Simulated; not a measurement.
Zincblende LaAs, relaxed with r2SCAN in a plane-wave code. Space group F-43m (No. 216), cubic; conventional cell a = 6.800 Å, 39.31 Å³ an atom. La has 4 As at 2.94 Å; As has 4 La at 2.94 Å.

The axes x, y and z are those of this cell:
```yaml
crystal:
  lattice:
    - [0.00000, 3.40013, 3.40013]
    - [3.40013, 0.00000, 3.40013]
    - [3.40013, 3.40013, 0.00000]
  atoms:
    - { symbol: La, position: [0.00000, 0.00000, 0.00000] }
    - { symbol: As, position: [0.25000, 0.25000, 0.25000] }
```

Unstrained: The PBE gap is direct at W: 1.444 eV. r2SCAN gives a direct gap of 1.684 eV at W. The HSE06 gap is direct at W: 2.006 eV. Meshes: PBE 6×6×6, r2SCAN 6×6×6, HSE06 4×4×4. Strains are changes of length per length. After each strain the atoms were relaxed again with r2SCAN within the symmetry that the strain leaves, so tilts or polar shifts that break it weren't tested; points keep the names that they have in the unstrained zone. No spin polarisation and no zero-point or thermal motion; the cell was built from a prototype and may be hypothetical.

(1) Estimate what isotropic +2.05 % on every length does to the gap.

(2) Apply uniaxial -4.82 % along [111], other directions held. How far does the gap move, against the unstrained cell?

(3) Estimate what uniaxial +4.71 % along z, other directions held does to the gap.

(4) Order the strained cells by their HSE06 gap, smallest first.
A. uniaxial -4.82 % along [111], other directions held
B. isotropic +2.05 % on every length
C. uniaxial +4.71 % along z, other directions held

## Answers

(1) PBE: the gap goes from 1.444 to 1.485 eV (+0.041 eV). r2SCAN: the gap goes from 1.684 to 1.724 eV (+0.040 eV). HSE06: the gap goes from 2.006 to 2.054 eV (+0.048 eV). The r2SCAN energy rises by 19.5 meV an atom.

(2) PBE: the gap goes from 1.444 to 1.394 eV (-0.050 eV). r2SCAN: the gap goes from 1.684 to 1.635 eV (-0.049 eV). HSE06: the gap goes from 2.006 to 1.947 eV (-0.059 eV). The r2SCAN energy rises by 15.2 meV an atom.

(3) HSE06: the gap goes from 2.006 to 1.989 eV (-0.017 eV).

(4) A (1.95 eV), C (1.99 eV), B (2.05 eV).

The runs are scalar-relativistic, without spin-orbit coupling.

The meshes of the hybrids are coarse, so their gaps aren't converged to the digits shown.

Time and hardware: 13 timed runs behind this (inputs of 2 atoms) took 1.3 to 49 s of wall time each (median 11 s), on 2 to 4 threads of Arm Neoverse V1 (where recorded). Among them: PBE single point (2 runs), 1.3 to 1.8 s each on 4 threads; PBE band structure, 3.4 s on 2 threads; r2SCAN single point (3 runs), 2.6 to 4.3 s each on 2 to 4 threads; PBE relaxation, 11 s on 2 threads; r2SCAN relaxation, 11 s on 2 threads; HSE06 single point (4 runs), 31 to 49 s each on 2 to 4 threads. The times give a sense of scale, and aren't a controlled comparison. Some hosts were shared, and the program was a development build.
